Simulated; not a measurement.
Level of theory: DFT, PBE+U (U_eff = 6 eV on X's open shell), scalar-relativistic, collinear spin; plane waves to 420 eV with PAW datasets, Γ-centred 8×8×8 mesh, 0.05 eV Gaussian smearing. The datasets are the program's generated set soft_2.

A crystal of composition XAs, relaxed at this level of theory, gives this pattern between 10° and 80°.

Cu Kα1 powder pattern (kinematic, no thermal factors).
2θ (°) (relative intensity): 24.52 (17), 34.94 (100), 43.15 (6), 50.25 (18), 56.68 (8), 62.67 (37), 73.81 (12), 79.12 (4)

Task: Which lattice and cell does the pattern come from?

Result: Cubic, space group Pm-3m (No. 221), a = 3.628 Å, b = 3.628 Å, c = 3.628 Å, α = 90.00°, β = 90.00°, γ = 90.00°. The line positions fix the lattice at most, not the space group, and lines under 1 % of the strongest aren't listed; this is the group of the computed cell.

A compound XAs has these computed properties.

```json
{"Band gap": "zero (metallic)", "Density of states at the Fermi level": "0.95 states/(eV·atom)", "Magnetic state": "non-magnetic", "Site spin moments": "none", "Bader charges": "X 1.26; As -1.26 e", "f electrons (orthogonalised atomic orbitals)": "X 13.93", "Bulk modulus (Birch–Murnaghan)": "51 GPa", "Pressure derivative B0′": "4.2"}
```

Sites: X on 1a, As on 1b.

Task: Which element is X?
A. Yb
B. Hf
C. Tm
D. Er

Result: A. X is Yb, so the compound is YbAs.

This is a trial structure; measured cells of the compound in the Crystallography Open Database are in space group Fm-3m (rock salt).

For elements this heavy, spin–orbit coupling would shift levels and gaps; it isn't included here. The run wasn't fully tested for a lower electronic state. The run holds 0.9 f electrons more on Yb than the trivalent ion has, so it is divalent here. In such compounds it is trivalent as a rule, so this state is likely an artefact, and the extra f charge swells the ion.

Cost: 8 of the runs behind this (inputs of 2 atoms) took 5 to 15 s of wall time each (median 6.7 s), on 2 threads of Arm Neoverse V1. Launch command: `dft run input.yaml --threads 2 --pin off --max-ram 2662MiB --backend cpu --events-out ev --progress --plain --runs-dir out`. The hosts were shared, so the times are rough. The program was a development build.
